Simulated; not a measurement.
An input:

```yaml
crystal:
  lattice:
    - [-2.2024201844, 1.8124495255, 1.6145505806]
    - [1.8124495255, -2.2024201844, 1.6145505806]
    - [4.0650547958, 4.0650547958, -2.3287825566]
  atoms:
    - { symbol: Mg, position: [0.958414431, 0.041585569, 1.0] }
    - { symbol: Mg, position: [0.791585569, 0.208414431, 0.5] }
hamiltonian:
  xc: revpbe
  pseudopotentials:
    kind: paw
    paw:
      Mg: "pseudopotentials/Mg.paw"
basis:
  ecutwfc: 420
  fft_grid_basis: typed
kpoints:
  mp_grid: { grid: [21, 21, 10], shift: [0, 0, 0] }
magnetization:
  spin_polarized: false
scf:
  occupations: { method: fermi_dirac, width: 0.1 }
output:
  stress: true
```

Output

```
Engine: dft, aarch64-unknown-linux-gnu
Pseudopotentials: kind: paw
Pseudopotential: Mg, paw, valence charge 10, recommended cutoff 420 eV (normal) 
Functional definition: revPBE
  parameter kappa = 1.245
  parameter beta = 0.06672455060314922
  exchange = pbe_x(kappa = kappa, mu = beta*pi^2/3)
  correlation = pbe_c(beta = beta)
Crystal: 2 atoms, lattice volume = 49.055 Å³
Basis set: ecut = 420 eV, 977 PW (Γ)
Bands: 14, of which v1, the nominal top of the filled ones, is band 10 counted from 1 (9 counted from 0)
Symmetry: 4 space group operations
Space group: C2/c (ITA 15), of the structure as read, at distance tolerance 3.7e-5 Å
k-points: 1166 of 4410
Non-local potential: Mg, projectors of the file, l = 0: 3, l = 1: 2, l = 2: 1
PAW form: soft (Blöchl's): semilocal exchange-correlation on the pseudo side does not see the compensation charge
PAW frozen core: Mg, regenerated for the run's functional, and the local potential with it (the file was generated under x = pbe(κ = 0.804, μ = 0.2195149727645171), c = pbe(β = 0.06672455060314922))
PAW one-centre angular grid: Mg, 110 points (default); XC on 64 Gauss nodes
Initial density: superposition of atomic densities (neutral atoms: chi_scale 0, normalization atom), corrected by the library's trained network
Initial wavefunctions: pseudopotential atomic-orbital guess
Functional: x = revpbe(κ = 1.245, μ = 0.2195149727645171), c = pbe(β = 0.06672455060314922)
SCF iter   1: F=—  HF=-3851.691095 eV  |F-HF|=—  |Δ(HF+E_count)|=         —  Δρ=2.38e-3  dr2=1.20e-3  ethr=1.77e-3  ⟨swp⟩=5.0  Hψ=81161  notcnv=0
SCF iter   2: F=—  HF=-3851.690130 eV  |F-HF|=—  |Δ(HF+E_count)|=   9.65e-4  Δρ=8.93e-4  dr2=2.99e-4  ethr=5.98e-6  ⟨swp⟩=2.0  Hψ=36644  notcnv=0
SCF iter   3: F=—  HF=-3851.690220 eV  |F-HF|=—  |Δ(HF+E_count)|=   8.94e-5  Δρ=3.02e-4  dr2=3.80e-5  ethr=1.50e-6  ⟨swp⟩=1.0  Hψ=16561  notcnv=0
SCF iter   4: F=—  HF=-3851.690237 eV  |F-HF|=—  |Δ(HF+E_count)|=   1.72e-5  Δρ=1.43e-5  dr2=3.15e-8  ethr=1.90e-7  ⟨swp⟩=2.0  Hψ=18550  notcnv=0
iter 5 did not close the SCF: its close was put off for the readings that it lacked (scf_convergence_deferred on its scf_iter line)
SCF iter   5: F=-3851.690237 eV  HF=-3851.690237 eV  |F-HF|=2.04e-10  |Δ(HF+E_count)|=   2.72e-8  Δρ=1.62e-6  dr2=5.48e-10  ethr=1.57e-10  ⟨swp⟩=2.0  Hψ=28484  notcnv=0
SCF iter   6: F=-3851.690237 eV  HF=-3851.690237 eV  |F-HF|=1.36e-12  |Δ(HF+E_count)|=  3.71e-10  Δρ=6.74e-8  dr2=1.23e-12  ethr=2.74e-12  ⟨swp⟩=1.0  Hψ=49084  notcnv=0
SCF 1 converged in 6 iterations: F = -3851.690237 eV  dr2 = 1.23e-12
SCF converged after 6 iterations
Free energy (F): -3851.690237 eV
Harris-Foulkes:  -3851.690237 eV  (|F-HF|=1.36e-12)
Internal energy: -3851.662721 eV  (E = F + TS)
E sigma→0 (E₀):  -3851.676479 eV
Entropy (-TS):   -0.027517 eV (-13.758 meV/atom)
Fermi energy:    5.222865 eV
--- Per-component energies (eV) ---
  E_band       = -725.243721
  E_kinetic    = 148.491172
  E_local      = -3292.685481  (includes V_loc(G=0)·N_el)
  E_nonlocal   = 191.304380
  E_hartree    = 1177.904147
  E_xc         = -56.359863
  E_vxc        = -72.455224  (∫ρ·V_xc dr)
  E_paw        = -588.945649  (= ΣΔE_a)
  E_vpaw       = -55.706856  (= ΣTr[D̂ρ^β])
  E_aug_tail   = -0.000008  (compensation charges beyond the density's cutoff)
  E_ewald      = -1431.334692
  E_core_change = -0.036727  (= ΣΔE_core)
  E_smearing   = -0.027517  (= −TS)
  E_closure    = 0.000000  (closes the sum)
  Σ components = -3851.690237   (vs F -3851.690237, Δ=0.00e0)
--- Stress (GPa, compression-positive) ---
       -1.186464       0.196931       0.007679
        0.196931      -1.186464       0.007679
        0.007679       0.007679      -1.342939
  P = ⅓ Tr σ = -1.2386 GPa (-12.386 kbar)
```

Run time: the revPBE equation of state behind this (2 atoms in its input) took 16 s of wall time on 2 threads (processor not recorded). The program was a development build.
